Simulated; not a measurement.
# O on Cu(100): change of the work function, part 3 of 6

How does O on the hollow site change the work function of Cu(100) as the layer fills?

Plane-wave DFT, PBE, built-in PAW (the session's first sound run).

So far, work function, upper face (eV): step 2 (the clean slab) 4.57; step 3 (37 atoms, coverage 0.111 ML, cell 3x3) 4.75.

## Step 4: Adsorbate added, k-mesh 6×6×1, coverage 0.25 ML

System of this step: Cu16O (O/Cu(100)). The cell holds 17 atoms: 16 Cu and 1 O. Its edges and angles: a = 5.105 Å, b = 5.105 Å, c = 24.232 Å, α = 90.0°, β = 90.0°, γ = 90.0°. Vacuum lies along c.

Another coverage, to see how the dipoles act on each other as their distance changes.

Input file input.yaml:

```yaml
crystal:
  lattice:
    - [5.1053109602, 0.0, 0.0]
    - [0.0, 5.1053109602, 0.0]
    - [0.0, 0.0, 24.2318336866]
  atoms:
    - { symbol: Cu, position: [0.25, 0.25, 0.3714122553] }
    - { symbol: Cu, position: [0.0, 0.0, 0.4459010465] }
    - { symbol: Cu, position: [0.25, 0.25, 0.5216827619] }
    - { symbol: Cu, position: [0.0, 0.0, 0.5950011722] }
    - { symbol: Cu, position: [0.25, 0.75, 0.3714122553] }
    - { symbol: Cu, position: [0.0, 0.5, 0.4459010465] }
    - { symbol: Cu, position: [0.25, 0.75, 0.5216827619] }
    - { symbol: Cu, position: [0.0, 0.5, 0.5950011722] }
    - { symbol: Cu, position: [0.75, 0.25, 0.3714122553] }
    - { symbol: Cu, position: [0.5, 0.0, 0.4459010465] }
    - { symbol: Cu, position: [0.75, 0.25, 0.5216827619] }
    - { symbol: Cu, position: [0.5, 0.0, 0.5950011722] }
    - { symbol: Cu, position: [0.75, 0.75, 0.3714122553] }
    - { symbol: Cu, position: [0.5, 0.5, 0.4459010465] }
    - { symbol: Cu, position: [0.75, 0.75, 0.5216827619] }
    - { symbol: Cu, position: [0.5, 0.5, 0.5950011722] }
    - { symbol: O, position: [0.25, 0.25, 0.6285877447] }
kpoints:
  mp_grid: { grid: [6, 6, 1] }
hamiltonian:
  xc: pbe
scf:
  occupations: { method: fermi_dirac, width: 0.1 }
  convergence: { dr2_threshold: 1.0e-08 }
efield:
  axis: 3
  dipole_correction: true
  ramp_position: 0.97
  ramp_width: 0.06
relax:
  f_tol: 0.02
  max_steps: 60
  constraints: [{ sites: [0, 1, 4, 5, 8, 9, 12, 13] }]
output:
  bader: true
  dos: { projected: true, e_range: [-8, 4] }
  write_potential: true
  write_density: true
  volumetric_format: npy
  elf: true
```

The run is started by

```sh
> dft run input.yaml --threads 4 --pin off --max-ram 12288MiB --backend cpu --events-out ev --progress --plain --runs-dir out
```

Numbers of over 12 decimals in the logs are rounded to 6 here.

Output:

```text
[...]
Crystal: 17 atoms, lattice volume = 631.583 Å³
Basis set: ecut = 420 eV, 12353 PW (Γ), exchange–correlation on 72×72×324 points (8 copies of the dense FFT grid, shifted against one another)
Bands: 186, of which v1, the nominal top of the filled ones, is band 155 counted from 1 (154 counted from 0)
Symmetry: 8 space group operations
[...]
k-points: 10 of 36
[...]
SCF iter   1: F=—  HF=-106564.782606 eV  |F-HF|=—  |Δ(HF+E_count)|=         —  Δρ=2.88e-3  dr2=6.72e-2  ethr=1.77e-3  p=-0.059 e·Å  D=-1.70e-2 V/Å  ΔV_dip=0.41 eV  dr2_dipole=1.86e-3  V_vac-E_F(+/−)=4.84/4.43 eV  ⟨swp⟩=8.1  Hψ=8135  notcnv=0  defer=102
[...]
SCF iter  12: F=-106564.799011 eV  HF=-106564.799011 eV  |F-HF|=3.40e-8  |Δ(HF+E_count)|=   1.82e-7  Δρ=1.20e-6  dr2=9.56e-9  ethr=3.23e-12  p=-0.065 e·Å  D=-1.87e-2 V/Å  ΔV_dip=0.45 eV  dr2_dipole=7.99e-10  V_vac-E_F(+/−)=4.92/4.47 eV  ⟨swp⟩=17.3  Hψ=15001  notcnv=0
SCF 1 converged in 12 iterations: F = -106564.799011 eV  dr2 = 9.56e-9
[...]
relax step   1: F+E_penalty+E_count = -106564.79901099 eV  Δ(F+E_penalty+E_count) = +0.000e0 eV  max|allowed force component| = 8.824e-1 eV/Å  Δτ_max = 0.0000 Å  (12 SCF iters, accepted)
[...]
SCF iter  10: F=-106564.844941 eV  HF=-106564.844941 eV  |F-HF|=3.68e-8  |Δ(HF+E_count)|=   1.29e-7  Δρ=6.61e-7  dr2=2.45e-9  ethr=3.23e-12  p=-0.068 e·Å  D=-1.96e-2 V/Å  ΔV_dip=0.48 eV  dr2_dipole=4.20e-15  V_vac-E_F(+/−)=4.94/4.47 eV  ⟨swp⟩=14.2  Hψ=13334  notcnv=0
SCF 2 converged in 10 iterations: F = -106564.844941 eV  dr2 = 2.45e-9
[...]
relax step   2: F+E_penalty+E_count = -106564.84494089 eV  Δ(F+E_penalty+E_count) = -4.593e-2 eV  max|allowed force component| = 5.775e-1 eV/Å  Δτ_max = 0.0285 Å  (10 SCF iters, accepted)
SCF iter   1: F=—  HF=-106564.893898 eV  |F-HF|=—  |Δ(HF+E_count)|=         —  Δρ=3.25e-3  dr2=3.74e-2  ethr=1.19e-4  p=-0.068 e·Å  D=-1.96e-2 V/Å  ΔV_dip=0.48 eV  dr2_dipole=1.20e-3  V_vac-E_F(+/−)=4.95/4.47 eV  ⟨swp⟩=4.2  Hψ=4481  notcnv=0  defer=173
[...]
SCF iter  11: F=-106564.881633 eV  HF=-106564.881633 eV  |F-HF|=6.71e-8  |Δ(HF+E_count)|=   1.64e-7  Δρ=7.97e-7  dr2=4.11e-9  ethr=3.23e-12  p=-0.073 e·Å  D=-2.10e-2 V/Å  ΔV_dip=0.51 eV  dr2_dipole=9.82e-10  V_vac-E_F(+/−)=4.98/4.47 eV  ⟨swp⟩=14.3  Hψ=14120  notcnv=0
SCF 3 converged in 11 iterations: F = -106564.881633 eV  dr2 = 4.11e-9
[...]
relax step   3: F+E_penalty+E_count = -106564.88163306 eV  Δ(F+E_penalty+E_count) = -3.669e-2 eV  max|allowed force component| = 3.536e-2 eV/Å  Δτ_max = 0.0572 Å  (11 SCF iters, accepted)
[...]
relax step   4: F+E_penalty+E_count = -106564.88192155 eV  Δ(F+E_penalty+E_count) = -2.885e-4 eV  max|allowed force component| = 2.847e-2 eV/Å  Δτ_max = 0.0116 Å  (9 SCF iters, accepted)
SCF iter   1: F=—  HF=-106564.881886 eV  |F-HF|=—  |Δ(HF+E_count)|=         —  Δρ=3.09e-4  dr2=3.19e-4  ethr=1.00e-6  p=-0.070 e·Å  D=-2.01e-2 V/Å  ΔV_dip=0.49 eV  dr2_dipole=6.04e-6  V_vac-E_F(+/−)=4.95/4.47 eV  ⟨swp⟩=2.9  Hψ=3791  notcnv=0  defer=125
[...]
SCF iter   8: F=-106564.882062 eV  HF=-106564.882062 eV  |F-HF|=1.30e-7  |Δ(HF+E_count)|=   2.22e-7  Δρ=1.34e-6  dr2=9.94e-9  ethr=3.23e-12  p=-0.071 e·Å  D=-2.04e-2 V/Å  ΔV_dip=0.49 eV  dr2_dipole=1.16e-9  V_vac-E_F(+/−)=4.96/4.47 eV  ⟨swp⟩=12.1  Hψ=13535  notcnv=0
SCF 5 converged in 8 iterations: F = -106564.882062 eV  dr2 = 9.94e-9
[...]
relax step   5: F+E_penalty+E_count = -106564.88206248 eV  Δ(F+E_penalty+E_count) = -1.409e-4 eV  max|allowed force component| = 5.314e-4 eV/Å  Δτ_max = 0.0043 Å  (8 SCF iters, accepted)
[...]
WARN: The input density's exchange-correlation potential varies sharply where the density is thin. Do not read a vacuum level from v_tot or v_xc, or from such a field of the output density. On a cell that repeats whose density bears no net charge and no dipole along the vacuum's axis use v_es (v_loc + v_h of the components); under efield.dipole_correction with no amplitude use v_es + v_field, which holds any external [...]
SCF converged after 8 iterations
Free energy (F): -106564.882062 eV
[...]
Internal energy: -106564.673463 eV  (E = F + TS)
E sigma→0 (E₀):  -106564.777763 eV
Entropy (-TS):   -0.208600 eV (-12.271 meV/atom)
Fermi energy:    1.900687 eV
Dipole field:    D = -0.020451 V/Å  (p = -0.071381 e·Å, saw-weighted, corrected)
Work function:   Φ+ = 4.9629 eV   Φ− = 4.4674 eV
[...]
--- Forces (eV/Å), atoms counted from 1 ---
  atom   1  Cu    -0.00000000     0.00000000     0.13842134
  atom   2  Cu    -0.10641596    -0.10641596    -0.12600833
  atom   3  Cu    -0.00000000     0.00000000     0.00024337
  atom   4  Cu    -0.00023609    -0.00023609    -0.00023535
  atom   5  Cu     0.00000000     0.00000000     0.10701475
  atom   6  Cu    -0.10641596     0.10641596    -0.12600833
  atom   7  Cu     0.00000000     0.00000000     0.00017213
  atom   8  Cu    -0.00023609     0.00023609    -0.00023535
  atom   9  Cu    -0.00000000     0.00000000     0.10701475
  atom  10  Cu     0.10641596    -0.10641596    -0.12600833
  atom  11  Cu    -0.00000000     0.00000000     0.00017213
  atom  12  Cu     0.00023609    -0.00023609    -0.00023535
  atom  13  Cu     0.00000000     0.00000000     0.15124870
  atom  14  Cu     0.10641596     0.10641596    -0.12600833
  atom  15  Cu     0.00000000     0.00000000     0.00025773
  atom  16  Cu     0.00023609     0.00023609    -0.00023535
  atom  17  O     -0.00000000     0.00000000     0.00053141
  max |Σ_I F_I| component: 1.02e-4 eV/Å
--- Band table (eV; the first three rows and the last of 10) ---
  k-point 0: bands = [... 151 lower, 1.4876, 1.4876, 1.5509, 1.6223, 1.7448, 1.7988, 1.8476, 1.8476, ... 27 higher]
  k-point 1: bands = [... 151 lower, 0.9538, 1.0331, 1.7352, 1.7874, 1.9948, 2.1143, 2.2313, 3.1005, ... 27 higher]
  k-point 2: bands = [... 151 lower, 0.9919, 1.0604, 1.9721, 2.1622, 2.2190, 2.5737, 2.8863, 3.3973, ... 27 higher]
  k-point 9: bands = [... 151 lower, 0.7245, 0.7567, 1.3887, 1.3887, 1.5890, 2.1457, 2.9526, 2.9526, ... 27 higher]
--- Relaxed structure (5 steps of the walk, 5 accepted, 0 SCFs on fresh bases) ---
  F+E_penalty+E_count = -106564.88206248 eV   max|allowed force component| = 5.314e-4 eV/Å
  atoms:
    - { symbol: Cu, position: [0.25, 0.25, 0.371412] }
    - { symbol: Cu, position: [0.0, 0.0, 0.445901] }
    - { symbol: Cu, position: [0.25, 0.25, 0.518057] }
    - { symbol: Cu, position: [-0.00184414, -0.00184414, 0.596996] }
    - { symbol: Cu, position: [0.25, 0.750000, 0.371412] }
    - { symbol: Cu, position: [0.0, 0.5, 0.445901] }
    - { symbol: Cu, position: [0.25, 0.750000, 0.521312] }
    - { symbol: Cu, position: [-0.00184414, 0.501844, 0.596996] }
    - { symbol: Cu, position: [0.750000, 0.25, 0.371412] }
    - { symbol: Cu, position: [0.5, 0.0, 0.445901] }
    - { symbol: Cu, position: [0.750000, 0.25, 0.521312] }
    - { symbol: Cu, position: [0.501844, -0.00184414, 0.596996] }
    - { symbol: Cu, position: [0.750000, 0.750000, 0.371412] }
    - { symbol: Cu, position: [0.5, 0.5, 0.445901] }
    - { symbol: Cu, position: [0.750000, 0.750000, 0.525010] }
    - { symbol: Cu, position: [0.501844, 0.501844, 0.596996] }
    - { symbol: O, position: [0.25, 0.25, 0.630366] }
--- Bader charges: 17 sites ---
  site symbol  charge [e]  shift [e]
     0     Cu     -0.0139     0.0002
     1     Cu      0.0226     0.0002
     2     Cu      0.0531     0.0000
     3     Cu      0.2305     0.0014
     4     Cu     -0.0256     0.0002
     5     Cu      0.0226     0.0002
     6     Cu      0.0074     0.0001
     7     Cu      0.2305     0.0014
     8     Cu     -0.0256     0.0002
     9     Cu      0.0226     0.0002
    10     Cu      0.0074     0.0001
    11     Cu      0.2305     0.0014
    12     Cu     -0.0193     0.0002
    13     Cu      0.0226     0.0002
    14     Cu      0.0084     0.0001
    15     Cu      0.2305     0.0014
    16      O     -1.0042     0.0051
  estimated error of the sums over rays = 6.3e-4 e
```

Wall time 4.1 min (4 threads of Arm Neoverse V1, shared host); peak memory 3 GiB.

Relaxation path:

```
step  energy less that of the first step (eV)  largest force component (eV/Å)
   1                                   0.0000                          0.8824
   2                                  -0.0459                          0.5775
   3                                  -0.0826                          0.0354
   4                                  -0.0829                          0.0285
   5                                  -0.0831                          0.0005
```

Forces are held to the 8 operations that the run works with; a distortion that breaks them can't arise in this run.

The atoms that moved most (Å):

```
atom      dx      dy      dz  length
 Cu3   0.000   0.000  -0.088   0.088
Cu15   0.000   0.000   0.081   0.081
 Cu4  -0.009  -0.009   0.048   0.050
 Cu8  -0.009   0.009   0.048   0.050
Cu12   0.009  -0.009   0.048   0.050
Cu16   0.009   0.009   0.048   0.050
 O17   0.000   0.000   0.043   0.043
Cu11   0.000   0.000  -0.009   0.009
```

The relaxed structure:

```cif
data_structure
_symmetry_space_group_name_H-M 'P 1'
_symmetry_Int_Tables_number 1
_cell_length_a 5.1053
_cell_length_b 5.1053
_cell_length_c 24.2318
_cell_angle_alpha 90.000
_cell_angle_beta 90.000
_cell_angle_gamma 90.000
_cell_volume 631.58
loop_
_atom_site_label
_atom_site_type_symbol
_atom_site_fract_x
_atom_site_fract_y
_atom_site_fract_z
_atom_site_occupancy
Cu1 Cu 0.25000 0.25000 0.37141 1
Cu2 Cu 0.00000 0.00000 0.44590 1
Cu3 Cu 0.25000 0.25000 0.51806 1
Cu4 Cu 0.99816 0.99816 0.59700 1
Cu5 Cu 0.25000 0.75000 0.37141 1
Cu6 Cu 0.00000 0.50000 0.44590 1
Cu7 Cu 0.25000 0.75000 0.52131 1
Cu8 Cu 0.99816 0.50184 0.59700 1
Cu9 Cu 0.75000 0.25000 0.37141 1
Cu10 Cu 0.50000 0.00000 0.44590 1
Cu11 Cu 0.75000 0.25000 0.52131 1
Cu12 Cu 0.50184 0.99816 0.59700 1
Cu13 Cu 0.75000 0.75000 0.37141 1
Cu14 Cu 0.50000 0.50000 0.44590 1
Cu15 Cu 0.75000 0.75000 0.52501 1
Cu16 Cu 0.50184 0.50184 0.59700 1
O17 O 0.25000 0.25000 0.63037 1
```

This step gave:

- energy at zero smearing: -106564.7778 eV
- work function, upper face: 4.963 eV
- work function, lower face: 4.467 eV
- dipole along the normal: -0.07138 e·Å
- step between the vacuum levels: 0.4956 eV

The density of states has structure finer than the step of the table below, so its rows give means over 0.5 eV, whole bins alone (the curve runs from -8 to 1.98 eV). Peaks (eV: height): -2.83: 79.7, -2.77: 98.1, -2.38: 102, -2.26: 79.4, -1.86: 80.5, -1.80: 99.0, -1.74: 94.7.

Density of states against energy, zero at the Fermi level; means over each step:

```
energy (eV)  density of states (states/eV a cell)
       -7.5                                  1.23
       -7.0                                  2.56
       -6.5                                  3.33
       -6.0                                  6.65
       -5.5                                  5.12
       -5.0                                  9.37
       -4.5                                  15.4
       -4.0                                  33.4
       -3.5                                  35.7
       -3.0                                  50.8
       -2.5                                  53.9
       -2.0                                  68.3
       -1.5                                  49.2
       -1.0                                  11.2
       -0.5                                  5.33
        0.0                                  6.57
        0.5                                  5.40
        1.0                                  3.89
        1.5                                  5.09
```

Projected DOS per atom over height of the atomic layer and energy from the Fermi level. Layers: Cu4 Cu4 Cu4 Cu4 O from below.

Ten even steps from '0' (0.03 states/eV) to '9' (5.82 states/eV), each cell a mean:
```
00000
00000
00000
00000
00000
00000
00011
53331
95680
85570
55550
34440
23420
14310
02101
00002
00003
00003
00000
00000
00000
00000
```
Columns: height of the atomic layer (Å) from 9 to 15.3 (not evenly spaced); rows upwards: energy from the Fermi level (eV) from -7.96 to 1.95.

Electrostatic potential energy in the ca plane at fractional y = 0.250, with atoms of Cu and O within 0.2 Å of it. With pseudopotentials it is smooth inside the atoms' cores, unlike the true potential.

Values in eV, 8 rows by 16 columns, each cell a mean:
```
  6   0 -11   2   2  -7  -5   2   4   6   7   7   7   7   7   7
  6 -16 -44  -1   3 -35 -30   4   5   6   7   7   7   7   7   7
  6 -11 -38   0   3 -28 -24   3   5   6   7   7   7   7   7   7
  6   3  -3   2   2  -1   0   2   4   6   7   7   7   7   7   7
  6   0 -11   2   2  -8  -4   2  -1   6   7   7   7   7   7   7
  6 -16 -44  -1   2 -38 -26   1 -36   1   7   7   7   7   7   7
  6 -11 -38   0   2 -32 -21   2 -26   3   7   7   7   7   7   7
  6   3  -3   2   2  -2   0   2   3   7   7   7   7   7   7   7
```
Columns run along c (16.0 Å, from fractional 0.28 to 0.94 of the cell; values clipped at the 3rd and 97th percentile), rows up along a (5.1 Å). Atoms in or near the plane, at fractional coordinates: Cu at (0.37, 0.25), Cu at (0.52, 0.25), Cu at (0.37, 0.75), Cu at (0.52, 0.75), O at (0.63, 0.25).

ELF in the ca plane at fractional y = 0.250, with atoms of Cu and O within 0.2 Å of it. It is the smooth field of the valence electrons, not physical close to the nuclei.

Ten even steps from '0' (0.00) to '9' (0.85), each cell a mean:
```
01122222232223222222221110000000000000000000
01111232222222222222222110000000000000000000
01112574222222257422222110000000000000000000
01112695222221269522322110000000000000000000
01112343222222234322222110000000000000000000
01122222222222222222222110000000000000000000
01122222332223322232211111000000000000000000
01122222232223222222123554200000000000000000
01111232222222222211248998520000000000000000
01112574222222267311278799731000000000000000
01112695222222379411278589741000000000000000
01112343222222244211268899631000000000000000
01111222222232222122135776310000000000000000
01122222332223322222212222100000000000000000
```
Columns run along c (16.0 Å, from fractional 0.28 to 0.94 of the cell), rows up along a (5.1 Å). Atoms in or near the plane, at fractional coordinates: Cu at (0.37, 0.25), Cu at (0.52, 0.25), Cu at (0.37, 0.75), Cu at (0.52, 0.75), O at (0.63, 0.25).

Valence density in the ca plane at fractional y = 0.250, with atoms of Cu and O within 0.2 Å of it. It is the smooth field of the valence electrons, not physical close to the nuclei.

Ten steps, logarithmic in the rise over the least value, from '0' (0 e/Å³) to '9' (46 e/Å³), each cell a mean:
```
00000111000000011100000000000000000000000000
00001343100000134310000000000000000000000000
00003796200001379620000000000000000000000000
00003897310001489720000000000000000000000000
00002575200001257510000000000000000000000000
00000221100000122110000000000000000000000000
00000010000000011000000000000000000000000000
00000111000000111100011100000000000000000000
00001343100001244210012321000000000000000000
00003796200001488510024542000000000000000000
00003897310001599620024552000000000000000000
00002575200001366410013431000000000000000000
00000221100000122100011210000000000000000000
00000010000100011000000000000000000000000000
```
Columns run along c (16.0 Å, from fractional 0.28 to 0.94 of the cell), rows up along a (5.1 Å). Atoms in or near the plane, at fractional coordinates: Cu at (0.37, 0.25), Cu at (0.52, 0.25), Cu at (0.37, 0.75), Cu at (0.52, 0.75), O at (0.63, 0.25).

The relaxation took 5 steps and lowered the energy by 0.083 eV; the largest force on the free atoms ends at 5.3e-4 eV/Å.

By hand: a sheet of dipoles makes a step −p/(ε₀A) in the electron's potential. With e/ε₀ = 180.95 V·Å, p = -0.07138 e·Å and A = 26.06 Å², that is −180.95 × (-0.07138) / 26.06 = +0.496 eV, and the two vacuum levels of the run differ by +0.496 eV.

The covered face has 4.96 eV, +0.39 eV against the clean one; the bare back face has moved by -0.11 eV, a measure of how thin the slab is.

(Part 3 of 6 ends here.)

[Logs are printed without paths, hosts, clocks, repeated set-up lines and the standing remarks that a program may print on its own settings, such as how far it seeks lower states.]

[Hosts, paths, dates, database ids (printed as entryN), source tags and the programs' standing remarks are cut or masked in the printed files.]

[Maps of the electrostatic potential energy from the program leave out the sawtooth potential of an applied field or a dipole correction, so their vacuum need not be flat; planar profiles and work functions include it.]

[The density of states shown here was stored with 400 of the rows of the run's finer table, so its peaks can read low, often by over a quarter, or be missed, and its means over a window can be off by a tenth or more.]
